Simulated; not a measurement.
GePd:

```
Ge Pd
1.0
     3.17167    0.00000    0.00000
     0.00000    3.17167    0.00000
     0.00000    0.00000    3.17167
Ge Pd
1 1
Direct
  0.00000 0.00000 0.00000
  0.50000 0.50000 0.50000
```

The cell was built by a generator and needn't be a form met in nature.

Base run:

- Program: an electronic-structure code
- Functional: PBE
- Potentials or basis: built-in PAW
- Cutoff: 420 eV (not typed: the program's choice for these potentials)
- k mesh: 8 × 8 × 8
- Occupations: fermi-dirac, width 0.05 eV
- Spin: no spin polarisation
- Hubbard terms: Pd d U = 4 eV

Its results: band gap on the k mesh none (metal or under the smearing width); pressure 1.6 GPa.

The run is repeated on the same cell with these changes: hubbard terms from Pd d U = 4 eV to Pd d U = 6 eV. What comes out?

Band gap on the k mesh none (metal or under the smearing width); pressure 2.7 GPa.

Caveats: U without spin polarisation on a metal has little footing; the U is typed as a test and isn't derived for this compound.

Run times: of two timed runs behind this (PBE+U single point; inputs of 2 atoms), the shorter needed 1.2 s of wall time and the longer 1.3 s, on 2 threads of Arm Neoverse V2. The hosts were shared, and the program was a development build.
